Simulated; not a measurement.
AlGaN2, ordered on the zincblende lattice (P-4m2) with 8 atoms a cell at its r2SCAN geometry, run in a plane-wave code at 2 levels of theory. All values are calculated for a non-magnetic cell, which may be hypothetical.

The HSE06 input:
```yaml
crystal:
  lattice:
    - [3.137897383, 0.0, 0.0]
    - [0.0, 3.137897383, 0.0]
    - [0.0, 0.0, 8.8506905596]
  atoms:
    - { symbol: Al, position: [0.5, 0.0, 0.8788963704] }
    - { symbol: "N", position: [0.5, 0.5, 0.0] }
    - { symbol: Al, position: [0.0, 0.5, 0.1211036296] }
    - { symbol: "N", position: [0.0, 0.0, 0.240840075] }
    - { symbol: Ga, position: [0.5, 0.0, 0.3709907383] }
    - { symbol: "N", position: [0.5, 0.5, 0.5] }
    - { symbol: Ga, position: [0.0, 0.5, 0.6290092617] }
    - { symbol: "N", position: [0.0, 0.0, 0.759159925] }
kpoints:
  mp_grid: { grid: [6, 6, 2] }
  band_path:
    path:
      - [0.0, 0.0, 0.0]
      - [0.0, 0.5, 0.0]
      - [0.5, 0.5, 0.0]
      - [0.0, 0.0, 0.5]
      - [0.0, 0.5, 0.5]
      - [0.5, 0.5, 0.5]
    npoints: 1
hamiltonian:
  xc: hse06
scf:
  occupations: { method: fixed }
  n_extra_bands: 6
output:
  forces: true
  stress: true
  eigenvalues: true
  write_density: true
  write_potential: true
  elf: true
  volumetric_format: npy
```

Main results, then, where recorded, the levels near the gap in eV from the Fermi energy (columns number the bands from 0), one row a point of the path (Γ, X, M, Z, R, A):
```
Crystal: 8 atoms, lattice volume = 87.147 Å³
Symmetry: 8 space group operations
Space group: P-4m2 (ITA 115)
```
```
Basis set: ecut = 420 eV, 1717 PW (Γ)
Bands: 32, of which v1, the nominal top of the filled ones, is band 26 counted from 1 (25 counted from 0)
k-points: 20 of 72
Exchange kernel: α = 0.2500, screened, ω = 0.2079 Å⁻¹, Wigner–Seitz truncation, v(0) = 1043.1718 eV·Å³, q-mesh 6×6×2
hybrid outer 1: dexx = +2.388e-2 eV, tail = 6.61e-5 eV
hybrid outer 2: dexx = +1.281e-6 eV, tail = 3.50e-8 eV, Δε = 2.81e-3 eV, ΔF = 1.97e-3 eV/Å
Free energy (F): -10186.080219 eV
Fermi energy:    7.626806 eV
--- Forces (eV/Å), atoms counted from 1 ---
  atom   1  Al      0.00000      0.00000      0.03116
  atom   2  N       0.00000      0.00000      0.00000
  atom   3  Al      0.00000      0.00000    -0.03116
  atom   4  N       0.00000      0.00000      0.02209
  atom   5  Ga      0.00000      0.00000    -0.02440
  atom   6  N       0.00000      0.00000      0.00000
  atom   7  Ga      0.00000      0.00000      0.02440
  atom   8  N       0.00000      0.00000    -0.02209
--- Stress (GPa, compression-positive) ---
       -0.296492       0.000000       0.000000
        0.000000      -0.296492       0.000000
        0.000000       0.000000      -0.362172
  P = ⅓ Tr σ = -0.3184 GPa (-3.184 kbar)
```
```tsv
band_21	band_22	band_23	band_24	band_25	band_26	band_27	band_28
-1.417	-1.417	-0.105	0.000	0.000	4.059	4.508	6.630
-1.179	-0.871	-0.855	-0.689	-0.651	7.077	7.175	8.951
-3.471	-2.513	-2.513	-2.507	-2.460	4.377	4.421	7.439
-1.092	-0.795	-0.795	-0.213	-0.213	5.043	5.100	5.586
-1.621	-1.186	-1.177	-0.690	-0.653	7.427	7.557	8.801
-3.038	-3.022	-2.965	-2.965	-2.815	5.408	5.686	5.800
```

The HSE06 gap is direct at Γ: 4.06 eV.

PBE0. Against the first input these blocks differ (the band path and keys that only write files left aside):
```yaml
hamiltonian:
  xc: pbe0
```

```
Basis set: ecut = 420 eV, 1717 PW (Γ)
Bands: 32, of which v1, the nominal top of the filled ones, is band 26 counted from 1 (25 counted from 0)
k-points: 20 of 72
Exchange kernel: α = 0.2500, full range, Wigner–Seitz truncation, v(0) = 11654.3571 eV·Å³, q-mesh 6×6×2
hybrid outer 1: dexx = +3.113e-2 eV, tail = 7.61e-5 eV
hybrid outer 2: dexx = +1.256e-6 eV, tail = 4.14e-8 eV, Δε = 2.22e-3 eV, ΔF = 2.08e-3 eV/Å
Free energy (F): -10186.759737 eV
Fermi energy:    7.250236 eV
--- Forces (eV/Å), atoms counted from 1 ---
  atom   1  Al      0.00000      0.00000      0.03014
  atom   2  N       0.00000      0.00000      0.00000
  atom   3  Al      0.00000      0.00000    -0.03014
  atom   4  N       0.00000      0.00000      0.02613
  atom   5  Ga      0.00000      0.00000    -0.02372
  atom   6  N       0.00000      0.00000      0.00000
  atom   7  Ga      0.00000      0.00000      0.02372
  atom   8  N       0.00000      0.00000    -0.02613
--- Stress (GPa, compression-positive) ---
       -0.415778       0.000000       0.000000
        0.000000      -0.415778       0.000000
        0.000000       0.000000      -0.485780
  P = ⅓ Tr σ = -0.4391 GPa (-4.391 kbar)
```
```tsv
band_21	band_22	band_23	band_24	band_25	band_26	band_27	band_28
-1.433	-1.433	-0.106	0.000	0.000	4.767	5.238	7.377
-1.195	-0.882	-0.866	-0.699	-0.661	7.817	7.915	9.711
-3.507	-2.530	-2.530	-2.523	-2.478	5.104	5.149	8.196
-1.104	-0.806	-0.806	-0.217	-0.217	5.773	5.835	6.322
-1.639	-1.202	-1.194	-0.700	-0.662	8.173	8.302	9.555
-3.065	-3.049	-2.989	-2.989	-2.842	6.146	6.427	6.543
```

With PBE0 the gap is 4.77 eV and direct, at Γ. The mean stress, -0.4 GPa, is small, and the program warns that its thresholds are loose for a hybrid's stress.

Totals of different functionals can't be compared.

Spin-orbit coupling is left out.

The meshes of the hybrids are coarse, so their gaps aren't converged to the digits shown.

Wall times with 8 atoms in the input: PBE band structure, 7.5 s on 2 threads; PBE0 single point, 24 s on one NVIDIA H100 GPU, with 2 threads; HSE06 single point, 28 s on one NVIDIA H100 GPU, with 2 threads; PBE relaxation, 30 s on 2 threads; r2SCAN relaxation, 35 s on 2 threads. They ran on 2 threads of AMD EPYC 7R13 (Zen 3), plus one NVIDIA H100 GPU for 2 of the runs. Launch command of the longest: `dft run input.yaml --threads 2 --pin off --max-ram 20275MiB --backend cpu --events-out ev --progress --plain --runs-dir out`. The times give a sense of scale, and aren't a controlled comparison. The hosts were shared with other jobs. The program was a development build.
